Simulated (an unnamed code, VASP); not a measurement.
# Si47C47O (O_C-V_Si (Si site 1) basal) in two plane-wave programs, part 2 of 3

Wanted: the spread between two codes on one cell, functional and k mesh. The cell is taken from a series of runs on this material, whose earlier steps may have relaxed, scaled, displaced or heated it; both programs get it as it stands.

VASP 6.6.1 and the unnamed code.

So far. Step 3 (VASP: single point, PBE, pair 1): The run ends at a pressure of -0.16 GPa, with forces up to 0.33 eV/Å.

## (5) the unnamed code: single point, PBE, pair 2

Level of this step: the unnamed code beside VASP: Kohn-Sham DFT, plane waves, PBE (unnamed code).

With cell and atoms fixed, the geometry can't cause a difference; cores, projectors, grids and the points listed under the comparison can.

The cell is taken from a series of runs on this material, whose earlier steps may have relaxed, scaled, displaced or heated it; both programs get it as it stands.

Input file input.yaml:

```yaml
crystal:
  lattice:
    - [9.28241338, 5.35920398, 0.0]
    - [-9.28241348, 5.35920381, 0.0]
    - [0.0, 0.0, 10.12919782]
  atoms:
    - { symbol: Si, position: [0.00151058397, 0.00138404295, 0.50046126834] }
    - { symbol: Si, position: [0.16790746652, 0.33433082136, 0.50013867104] }
    - { symbol: Si, position: [0.33447377904, 0.16779344672, 0.50012703462] }
[... 1 atom line left out ...]
    - { symbol: Si, position: [0.16772088077, 0.167596628, 0.2498042585] }
[... 3 atom lines left out ...]
    - { symbol: Si, position: [0.33308999339, 0.33296850058, 0.7488652306] }
[... 5 atom lines left out ...]
    - { symbol: C, position: [0.33340659825, 0.16683596941, 0.18669737439] }
[... 2 atom lines left out ...]
    - { symbol: C, position: [0.33225469437, 0.16537976237, 0.68745874756] }
[... 1 atom line left out ...]
    - { symbol: C, position: [0.16639479998, 0.16627000942, 0.43797703441] }
[... 5 atom lines left out ...]
    - { symbol: Si, position: [0.16641550209, 0.8325926374, 0.50068602732] }
[... 1 atom line left out ...]
    - { symbol: Si, position: [0.00156157634, 0.83466454729, 0.24931115007] }
[... 2 atom lines left out ...]
    - { symbol: Si, position: [-0.00110581786, 0.66559593445, 0.74853772002] }
[... 5 atom lines left out ...]
    - { symbol: C, position: [4.93591e-06, 0.49999406105, 0.18709946146] }
    - { symbol: C, position: [0.16676813892, 0.83317501214, 0.18670816575] }
    - { symbol: C, position: [0.33362178847, 0.6668092391, 0.18628673067] }
    - { symbol: C, position: [-0.00099009063, 0.49913888629, 0.68666598432] }
    - { symbol: C, position: [0.16535727934, 0.83241353133, 0.68755440686] }
    - { symbol: C, position: [0.3327052562, 0.66657223807, 0.68724986369] }
    - { symbol: C, position: [3.403509e-05, 0.834158164, 0.43772176976] }
    - { symbol: C, position: [0.16574839179, 0.66704807122, 0.43846007209] }
[... 4 atom lines left out ...]
    - { symbol: Si, position: [0.4999259033, -0.00040721347, 0.49972407558] }
    - { symbol: Si, position: [0.6636609393, 0.33225196173, 0.50035456718] }
[... 1 atom line left out ...]
    - { symbol: Si, position: [0.50015039921, 0.33255902359, 0.25303320154] }
    - { symbol: Si, position: [0.66654090708, 0.16702691848, 0.25031101531] }
    - { symbol: Si, position: [0.83479043523, 0.00143657481, 0.24931442115] }
    - { symbol: Si, position: [0.49932570514, 0.16632329652, 0.74926927102] }
[... 6 atom lines left out ...]
    - { symbol: C, position: [0.66693950807, 0.33350040659, 0.18627478959] }
[... 2 atom lines left out ...]
    - { symbol: C, position: [0.6666896958, 0.33258746234, 0.68724206105] }
    - { symbol: C, position: [0.83253977657, 0.16523808946, 0.68755421521] }
    - { symbol: C, position: [0.49945710826, 0.31659393691, 0.4328745119] }
    - { symbol: C, position: [0.66718855274, 0.16562258926, 0.43845911427] }
[... 4 atom lines left out ...]
    - { symbol: Si, position: [0.66877558147, 0.83810666417, 0.49905655886] }
[... 2 atom lines left out ...]
    - { symbol: Si, position: [0.66839505614, 0.66827017805, 0.24536901468] }
[... 1 atom line left out ...]
    - { symbol: Si, position: [0.49791442283, 0.66343367002, 0.74795351983] }
    - { symbol: Si, position: [0.66354486826, 0.4977926675, 0.74793927316] }
    - { symbol: Si, position: [0.83314290992, 0.83302234683, 0.74912529411] }
[... 3 atom lines left out ...]
    - { symbol: C, position: [0.50215266172, 0.50202369889, 0.19121462973] }
    - { symbol: C, position: [0.66741512068, 0.83347778641, 0.18858896306] }
    - { symbol: C, position: [0.83359993796, 0.66729083991, 0.18858482871] }
    - { symbol: C, position: [0.49830349821, 0.49819569615, 0.70346731272] }
    - { symbol: C, position: [0.66606871828, 0.83003894331, 0.68355265853] }
    - { symbol: C, position: [0.83015785052, 0.66594826322, 0.68354546302] }
    - { symbol: C, position: [0.50149426338, 0.83070689197, 0.43705454614] }
    - { symbol: O, position: [0.69353470178, 0.69341094662, 0.42639800967] }
    - { symbol: C, position: [0.83082921081, 0.50136630235, 0.4370500464] }
    - { symbol: C, position: [0.49979077757, 0.66787028924, 0.93838779173] }
[... 1 atom line left out ...]
    - { symbol: C, position: [0.83275997771, 0.83263731884, 0.93750749429] }
  host:
    repeats: [2, 2, 1]
    atoms:
      - { symbol: Si, position: [0.0, 0.0, 0.49984857] }
      - { symbol: Si, position: [0.33333333, 0.66666667, 0.49984857] }
      # ... 22 more atoms of the perfect host
basis:
  ecutwfc: 420
  xc_grid: 2
hamiltonian:
  xc: pbe
kpoints:
  mp_grid: { grid: [1, 1, 1] }
magnetization:
  spin_polarized: true
  initial_magnetization: 2
  spin_locking: { lock_magnetization: hard }
scf:
  occupations: { method: fermi_dirac, width: 0.01 }
  max_iter: 80
output:
  forces: true
  charged_corrections:
    epsilon: [7.02, 7.02, 7.32]
    static_epsilon: [10.34, 10.34, 11.03]
    defect_position: [0.5, 0.5, 0.49984]
checkpoint:
  read: "../q0_M2.relax_smeared.run"
  write: "../cc0.q0_M2.l0.67.run"
  compress: false
  write_wavefunctions: false
  write_every: 100000
```

Run with:

```console
> dft run input.yaml --threads 4 --pin off --max-ram 14131MiB --backend cpu --events-out ev --progress --plain --runs-dir out
```

Numbers of over 12 decimals in the logs are rounded to 6 here.

Output:

```text
[...]
Crystal: 95 atoms, lattice volume = 1007.781 Å³
Basis set: ecut = 420 eV, 19671 PW (Γ), exchange–correlation on 144×144×144 points (8 copies of the dense FFT grid, shifted against one another)
Bands: 287, of which v1, the nominal top of the filled ones, is band 191 counted from 1 (190 counted from 0)
Symmetry: 1 space group operations
[...]
k-points: 1
[...]
atom  38  C      0.00788039     0.00808221     0.02668978
  atom  39  C      0.02804976    -0.03011206     0.07972438
[...]
atom  92  C     -0.01886240    -0.04641641    -0.01033777
  atom  93  C      0.03269684    -0.02895106    -0.00390087
  atom  94  C     -0.03250151    -0.02919508    -0.00350685
  atom  95  C      0.00006339    -0.00742756     0.00281532
  max |Σ_I F_I| component: 3.06e-5 eV/Å
--- Band table (eV) ---
  k-point 0 ↑: bands = [... 187 lower, 8.9100, 9.0042, 9.1103, 9.4806, 9.5206, 11.2937, 11.3952, 11.4103, ... 92 higher]
  k-point 0 ↓: bands = [... 187 lower, 9.0512, 9.0569, 9.2951, 10.3456, 10.4099, 11.3010, 11.4045, 11.4158, ... 92 higher]
```

Elapsed: 24 s, on 4 threads of Arm Neoverse V1, shared host; peak memory 1.8 GiB.

## (6) VASP: single point, PBE, pair 2

The same cell, functional, mesh and smearing now go to VASP, with its own data sets.

Input file INCAR:

```
SYSTEM = Si47C47O
PREC = Accurate
ENCUT = 520
EDIFF = 1E-06
NELM = 200
ISMEAR = -1
SIGMA = 0.01
LREAL = Auto
ALGO = Normal
GGA = PE
NBANDS = 264
ISPIN = 2
MAGMOM = 0 -0 -0 0 -0 0 -0 -0 -0 0 0 0 0 0 0 0 0 0 0 0 -0 0 0 0 0 0 0 0 0 0 0 0 -0 0 0 0 -0 -0 0 -0 0 0 0 -0 -0 0 0 0 0.01 0.01 0 0 0 0.02 0 0.02 0 0 0.02 0 -0 0.01 0 -0 0 0.01 0.03 0.28 0 0 0 0 0.01 -0 0 0 -0 0.28 0.03 0.01 0 0 0 0.02 0 0 0.28 0 0 0 0 0.02 0.02 -0 0
LORBIT = 11
LWAVE = .FALSE.
LCHARG = .FALSE.
ISIF = 2
NUPDOWN = 2
LASPH = .TRUE.
GGA_COMPAT = .FALSE.
NCORE = 2
```

Input file POSCAR:

```
Si47C47O
1.0
    9.2824133794      5.3592039794      0.0000000000
   -9.2824134800      5.3592038053      0.0000000000
    0.0000000000      0.0000000000     10.1291978199
Si C O
47 47 1
Direct
    0.0015091911      0.0013854359      0.5004612683
    0.1679123342      0.3343404226      0.5001328528
    0.3344641778      0.1677885790      0.5001328528
[... 1 atom line left out ...]
    0.1677206320      0.1675968768      0.2498042585
[... 3 atom lines left out ...]
    0.3330911246      0.3329673694      0.7488652306
[... 5 atom lines left out ...]
    0.3323802118      0.6635472554      0.5003619353
[... 2 atom lines left out ...]
    0.3326921222      0.5000265244      0.2530293650
[... 1 atom line left out ...]
    0.1664442051      0.4992029832      0.7492703328
[... 5 atom lines left out ...]
    0.6636710106      0.3322564566      0.5003619353
[... 1 atom line left out ...]
    0.5001502796      0.3325683670      0.2530293650
[... 2 atom lines left out ...]
    0.4993267384      0.1663204500      0.7492703328
[... 5 atom lines left out ...]
    0.6687745937      0.8381094472      0.4990543831
    0.8382332024      0.6686508385      0.4990543831
    0.4990397398      0.8326176768      0.2487989007
    0.6683944947      0.6682707395      0.2453690147
    0.8327414320      0.4989159846      0.2487989007
    0.4979154228      0.6634273916      0.7479463965
    0.6635511467      0.4977916676      0.7479463965
    0.8331445060      0.8330207508      0.7491252941
[... 4 atom lines left out ...]
    0.1669628329      0.3332866449      0.1867012654
    0.3334104000      0.1668390777      0.1867012654
[... 1 atom line left out ...]
    0.1654998016      0.3321303557      0.6874601393
    0.3322541109      0.1653760465      0.6874601393
    0.9968909504      0.3313952506      0.4384700950
    0.1663942823      0.1662705271      0.4379770344
[... 6 atom lines left out ...]
    0.3336229752      0.6668124960      0.1862807602
[... 2 atom lines left out ...]
    0.3327082368      0.6665690894      0.6872459624
    0.0000305897      0.8341597803      0.4377228386
    0.1657473682      0.6670564344      0.4384595932
    0.3167168629      0.4993358027      0.4328797582
[... 4 atom lines left out ...]
    0.6669362512      0.3334992200      0.1862807602
[... 2 atom lines left out ...]
    0.6666928446      0.3325844816      0.6872459624
[... 1 atom line left out ...]
    0.4994595580      0.3165931077      0.4328797582
    0.6671801896      0.1656236130      0.4384595932
    0.8342835356      0.9999068345      0.4377228386
[... 3 atom lines left out ...]
    0.5021500579      0.5020263027      0.1912146297
    0.6674148579      0.8334769846      0.1885868959
    0.8336007398      0.6672911027      0.1885868959
    0.4983114747      0.4981877196      0.7034673127
    0.6660703684      0.8300365193      0.6835490608
    0.8301602745      0.6659466132      0.6835490608
    0.5014921604      0.8307061738      0.4370522962
    0.8308299290      0.5013684052      0.4370522962
    0.4997917597      0.6678685367      0.9383827744
    0.6679922919      0.4996680045      0.9383827744
[... 1 atom line left out ...]
    0.6935347018      0.6934109466      0.4263980097
```

Input file KPOINTS:

```
Automatic mesh
0
Gamma
1 1 1
0 0 0
```

Potentials, in the order of the species: Si, C and O (PBE family, release 64).

Run with:

```console
> mpirun -np 8 vasp_gam
```

Output:

```text
[... set-up lines as in an earlier step ...]
 entering main loop
       N       E                     dE             d eps       ncg     rms          rms(c)
DAV:   1     0.228417486133E+04    0.22842E+04   -0.19838E+05  1056   0.138E+03
DAV:   2    -0.531964065086E+03   -0.28161E+04   -0.26201E+04  1376   0.279E+02
DAV:   3    -0.789089961542E+03   -0.25713E+03   -0.25357E+03  1296   0.808E+01
DAV:   4    -0.795975280874E+03   -0.68853E+01   -0.68519E+01  1288   0.148E+01
[...]
DAV:  16    -0.710290814621E+03   -0.68720E-05   -0.23285E-05  1216   0.781E-03    0.782E-03
DAV:  17    -0.710290815830E+03   -0.12087E-05   -0.30417E-06   992   0.347E-03    0.333E-03
DAV:  18    -0.710290816276E+03   -0.44602E-06   -0.10564E-06   768   0.193E-03
   1 F= -.71029082E+03 E0= -.71029082E+03  d E =-.916916E-13  mag=     2.0000
```

OUTCAR, selected parts (step 6):

```text
  FREE ENERGIE OF THE ION-ELECTRON SYSTEM (eV)
  ---------------------------------------------------
  free  energy   TOTEN  =      -710.2908162760 eV

  energy  without entropy=     -710.2908162760  energy(sigma->0) =     -710.29081628

 magnetization (x)
# of ion       s       p       d       tot
------------------------------------------
    1       -0.000   0.001   0.000   0.001
    2       -0.002  -0.005   0.000  -0.007
    3       -0.002  -0.005   0.000  -0.007
    4        0.000   0.000   0.000   0.001
    5       -0.000  -0.000   0.000  -0.001
    6        0.000   0.000   0.000   0.001
    7       -0.000  -0.000   0.000  -0.000
    8       -0.000  -0.000   0.000  -0.000
    9       -0.002  -0.005   0.000  -0.007
   10       -0.000   0.000   0.000   0.000
   11       -0.000   0.001   0.000   0.001
   12       -0.000   0.001   0.000   0.001
   13        0.000   0.002   0.000   0.002
[...]
--------------------------------------------------
tot          0.071   0.936   0.000   1.007
```

The run ends at a pressure of -0.12 GPa, with forces up to 0.38 eV/Å.

## (7) Differences

Compared:

```
                             quantity  unnamed  VASP  difference
total moment, fixed by the input (μB)    2.00  2.00        0.00
                   moment on C87 (μB)    0.28  0.27       +0.02
                   moment on C68 (μB)    0.28  0.26       +0.01
                   moment on C78 (μB)    0.28  0.26       +0.01
```

Forces on 10 of the 95 atoms, those with the largest forces and the largest differences (eV/Å; atoms numbered as in POSCAR):

```
atom         unnamed x, y, z            VASP x, y, z
 Si2    0.054, -0.291, 0.151    0.053, -0.291, 0.154
 Si3   -0.055, -0.295, 0.154   -0.053, -0.291, 0.154
Si15    -0.230, 0.234, 0.180    -0.232, 0.233, 0.181
Si18   0.041, -0.005, -0.336   0.041, -0.006, -0.340
Si26     0.233, 0.237, 0.182     0.232, 0.233, 0.181
Si28  -0.044, -0.004, -0.341  -0.041, -0.006, -0.340
Si37     0.002, 0.046, 0.030    -0.011, 0.049, 0.042
Si38    -0.003, 0.046, 0.030     0.011, 0.049, 0.042
Si40    0.000, 0.098, -0.027    0.000, 0.094, -0.046
 C79   -0.172, 0.003, -0.057   -0.171, 0.004, -0.059
```

The forces differ by 3.1 meV/Å r.m.s., which is 4.9 % of the r.m.s. force of 0.063 eV/Å (both taken over all components).

## (8) the unnamed code: single point, PBE, pair 3

A single point takes one fixed geometry, so differences don't come from the geometry; what else differs is listed under the comparison.

The cell is taken from a series of runs on this material, whose earlier steps may have relaxed, scaled, displaced or heated it; both programs get it as it stands.

Input file input.yaml:

```yaml
crystal:
  lattice:
    - [9.28241338, 5.35920398, 0.0]
    - [-9.28241348, 5.35920381, 0.0]
    - [0.0, 0.0, 10.12919782]
  atoms:
    - { symbol: Si, position: [0.00077953008, 0.0006638464, 0.50083423091] }
    - { symbol: Si, position: [0.16520972668, 0.33097283451, 0.50171946641] }
    - { symbol: Si, position: [0.33106296747, 0.16507855083, 0.50173852046] }
[... 1 atom line left out ...]
    - { symbol: Si, position: [0.167096535, 0.1669765616, 0.24950827713] }
[... 3 atom lines left out ...]
    - { symbol: Si, position: [0.33267567688, 0.33254702042, 0.74952977283] }
[... 5 atom lines left out ...]
    - { symbol: C, position: [0.33320294054, 0.16657918991, 0.18672170821] }
[... 2 atom lines left out ...]
    - { symbol: C, position: [0.33201012455, 0.16522266973, 0.68785416965] }
[... 1 atom line left out ...]
    - { symbol: C, position: [0.16560099196, 0.16548403449, 0.4379394437] }
[... 5 atom lines left out ...]
    - { symbol: Si, position: [0.16717012128, 0.83280507713, 0.50094452242] }
[... 1 atom line left out ...]
    - { symbol: Si, position: [0.00167966168, 0.83461318489, 0.24906413168] }
[... 2 atom lines left out ...]
    - { symbol: Si, position: [-0.00098153035, 0.66571796534, 0.74873480497] }
[... 5 atom lines left out ...]
    - { symbol: C, position: [-0.00019439783, 0.49997348846, 0.18704648947] }
    - { symbol: C, position: [0.16683909601, 0.83307342647, 0.18662566053] }
    - { symbol: C, position: [0.3335334977, 0.66634105948, 0.18633713976] }
    - { symbol: C, position: [-0.00087140393, 0.49927857704, 0.68664800689] }
    - { symbol: C, position: [0.16562795847, 0.83237821288, 0.68748778078] }
    - { symbol: C, position: [0.33312363016, 0.66653584378, 0.6876730993] }
    - { symbol: C, position: [0.00054888245, 0.83392680609, 0.4375695058] }
    - { symbol: C, position: [0.1675152017, 0.66640515936, 0.43785088322] }
[... 4 atom lines left out ...]
    - { symbol: Si, position: [0.50016647106, -0.00020372837, 0.50011212505] }
    - { symbol: Si, position: [0.66605065617, 0.3339827109, 0.50201638339] }
[... 1 atom line left out ...]
    - { symbol: Si, position: [0.49944291554, 0.33255904479, 0.24988943249] }
    - { symbol: Si, position: [0.66648607809, 0.16694389761, 0.24943006211] }
    - { symbol: Si, position: [0.834726648, 0.00155507133, 0.24905925115] }
    - { symbol: Si, position: [0.49929910068, 0.16612526989, 0.74955247348] }
    - { symbol: Si, position: [0.66584198893, -0.00111567027, 0.74873388952] }
[... 5 atom lines left out ...]
    - { symbol: C, position: [0.66644809827, 0.33340305446, 0.18635946907] }
[... 2 atom lines left out ...]
    - { symbol: C, position: [0.66666934491, 0.33298847723, 0.68768335977] }
    - { symbol: C, position: [0.83250026069, 0.16549775402, 0.68748831886] }
    - { symbol: C, position: [0.49778160718, 0.31563138609, 0.43270095448] }
    - { symbol: C, position: [0.66649609563, 0.16737810706, 0.43785111724] }
[... 4 atom lines left out ...]
    - { symbol: Si, position: [0.66953506656, 0.83883678544, 0.4995044411] }
[... 2 atom lines left out ...]
    - { symbol: Si, position: [0.66961797396, 0.66949669124, 0.24541548102] }
[... 1 atom line left out ...]
    - { symbol: Si, position: [0.49849238708, 0.66402897008, 0.74857155129] }
    - { symbol: Si, position: [0.66417960242, 0.49836586592, 0.74858599903] }
    - { symbol: Si, position: [0.83321564189, 0.83308700985, 0.74951051219] }
[... 3 atom lines left out ...]
    - { symbol: C, position: [0.50268920536, 0.50257679515, 0.1918240459] }
    - { symbol: C, position: [0.66742108901, 0.83358843131, 0.18849062158] }
    - { symbol: C, position: [0.83371422687, 0.66730290813, 0.18849637077] }
    - { symbol: C, position: [0.49804814799, 0.49789455938, 0.7031011583] }
    - { symbol: C, position: [0.66623566991, 0.83014455652, 0.68376380198] }
    - { symbol: C, position: [0.83028422075, 0.66611430491, 0.68376844266] }
    - { symbol: C, position: [0.50211067507, 0.8309809435, 0.43706767375] }
    - { symbol: O, position: [0.69353820868, 0.69340924986, 0.42666707883] }
    - { symbol: C, position: [0.8311075178, 0.50199526284, 0.43707418229] }
[... 2 atom lines left out ...]
    - { symbol: C, position: [0.83282883708, 0.83269930545, 0.93763592692] }
  host:
    repeats: [2, 2, 1]
    atoms:
      - { symbol: Si, position: [0.0, 0.0, 0.49984857] }
      - { symbol: Si, position: [0.33333333, 0.66666667, 0.49984857] }
      # ... 22 more atoms of the perfect host
basis:
  ecutwfc: 420
  xc_grid: 2
hamiltonian:
  xc: pbe
kpoints:
  mp_grid: { grid: [1, 1, 1] }
magnetization:
  spin_polarized: true
  initial_magnetization: 2
  spin_locking: { lock_magnetization: hard }
scf:
  occupations: { method: fermi_dirac, width: 0.01 }
  max_iter: 80
output:
  forces: true
  charged_corrections:
    epsilon: [7.02, 7.02, 7.32]
    static_epsilon: [10.34, 10.34, 11.03]
    defect_position: [0.5, 0.5, 0.49984]
checkpoint:
  read: "../q0_M2.relax_smeared.run"
  write: "../cc0.q0_M2.l1.6.run"
  compress: false
  write_wavefunctions: false
  write_every: 100000
```

Run with:

```console
> dft run input.yaml --threads 4 --pin off --max-ram 14131MiB --backend cpu --events-out ev --progress --plain --runs-dir out
```

Output:

```text
[...]
Crystal: 95 atoms, lattice volume = 1007.781 Å³
Basis set: ecut = 420 eV, 19671 PW (Γ), exchange–correlation on 144×144×144 points (8 copies of the dense FFT grid, shifted against one another)
Bands: 287, of which v1, the nominal top of the filled ones, is band 191 counted from 1 (190 counted from 0)
Symmetry: 1 space group operations
[...]
k-points: 1
[...]
atom  38  C     -0.01424715    -0.01457961    -0.04685525
  atom  39  C     -0.05445512     0.05312851    -0.14298375
[...]
atom  92  C      0.03309766     0.08702105     0.01875727
  atom  93  C     -0.06040431     0.05427556     0.00704711
  atom  94  C      0.05950602     0.05449606     0.00582726
  atom  95  C     -0.00054508     0.01272707    -0.00708235
  max |Σ_I F_I| component: 7.27e-5 eV/Å
--- Band table (eV) ---
  k-point 0 ↑: bands = [... 187 lower, 8.9129, 8.9950, 9.1168, 9.6630, 9.6686, 11.2861, 11.3823, 11.3890, ... 92 higher]
  k-point 0 ↓: bands = [... 187 lower, 9.0370, 9.0757, 9.4332, 10.5557, 10.6460, 11.2932, 11.3875, 11.3984, ... 92 higher]
```

Run time: 25 s. Hardware: 4 threads of Arm Neoverse V1, shared host; peak memory 1.9 GiB.

(Part 2 of 3 ends here.)

[Lines on the potential files, build, host, timing and source positions are cut from VASP's logs without a mark.]

[Logs are printed without paths, hosts, clocks, repeated set-up lines and the standing remarks that a program may print on its own settings, such as how far it seeks lower states.]

[Hosts, paths, dates, database ids (printed as entryN), source tags and the programs' standing remarks are cut or masked in the printed files.]

[VASP runs that did not converge can be left out without a line of their own.]
